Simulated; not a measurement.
**GdPb7O8: constraining the magnetisation**

The cell (16 atoms) is GdPb7O8 as a small unrelaxed cell with one substitutional d or f atom. One Pb of COD entry 9012703 is replaced by Gd, with no charge compensation. Forces or pressure are large, so the cell is far from its computed equilibrium.

```
CELL_PARAMETERS angstrom
7.99960 0.00000 0.00000
0.00000 7.99960 0.00000
0.00000 0.00000 5.06540
ATOMIC_POSITIONS crystal
Pb 0.00000 0.25000 0.23420
Pb 0.00000 0.75000 0.23420
Pb 0.50000 0.25000 0.23420
Pb 0.50000 0.75000 0.23420
Pb 0.25000 0.00000 0.76580
Gd 0.25000 0.50000 0.76580
Pb 0.75000 0.00000 0.76580
Pb 0.75000 0.50000 0.76580
O 0.00000 0.00000 0.00000
O 0.00000 0.50000 0.00000
O 0.50000 0.00000 0.00000
O 0.50000 0.50000 0.00000
O 0.25000 0.25000 0.00000
O 0.25000 0.75000 0.00000
O 0.75000 0.25000 0.00000
O 0.75000 0.75000 0.00000
```

Numbers behind element symbols give the atom's place in this list.

Computed with DFT, r2SCAN, PAW, plane waves, scalar-relativistic.

```yaml
plane_wave_cutoff: 500 eV
k_point_mesh: 2×2×2 (Γ-centred)
occupations: Fermi–Dirac smearing, 0.05 eV
valence_electrons: 164
```

Moments by site are taken inside atomic spheres; the rest lies between them.

The mesh is coarse, so energy differences (and at times their sign) aren't converged.

The total moment of the cell is held fixed (separate Fermi levels for the two spins), shared at the start among the Gd atoms with one sign; no search for lower states follows. F is the free energy per cell, and F(lowest) that of the lowest run, the runs with a free moment included. Each row is one local solution, which need not be the lowest state at that M. The run at M = 0 starts without moments and gives the spin-unpolarised solution. The cell holds one magnetic atom, so only parallel order fits; orders in a larger cell may lie lower. The program warns that the SCF threshold is loose for stress, so pressures can be off by 0.1 GPa or more.

The run at M = 5.22 μB took 40 s on 4 threads of Arm Neoverse V1 (shared host), peak memory 1.9 GiB.

```
fixed M (μB/cell)  F − F(lowest) (meV/cell)  moments of Gd6 (μB)  absolute moment (μB)  pressure (GPa)
             0.00                      8196                 0.00                  0.00            -0.6
             1.30                      4671                 1.27                  2.98            -0.6
             2.61                      4342                 3.22                  4.51            -0.5
             3.91                      3208                 6.75                  9.79            -0.3
             5.22                      1181                 6.78                  8.56            -0.6
             6.52                        98                 6.84                  7.44            -0.7
             7.83                         3                 6.92                  7.91            -0.7
             9.13                      1466                 6.96                  9.15            -0.6
            10.44                      3587                 6.97                 10.46             0.0
```

The lowest fixed-moment run is the one at M = 7.83 μB (3 meV). With the constraint released: “usual moment, free total moment [Gd6 7.00 μB]” ends at 7.72 μB, 0 meV; “usual moment scaled by 0.1, free total moment [Gd6 0.70 μB]” ends at 7.72 μB, 0 meV. At M = 1.30, 2.61, 3.91, 5.22 μB the absolute moment far exceeds M, as opposite spins partly cancel within or between atoms, so the M = 0 row needn't join the others. The rows don't fall on one smooth curve: runs end on different branches of solutions, so neighbouring rows can't be interpolated.
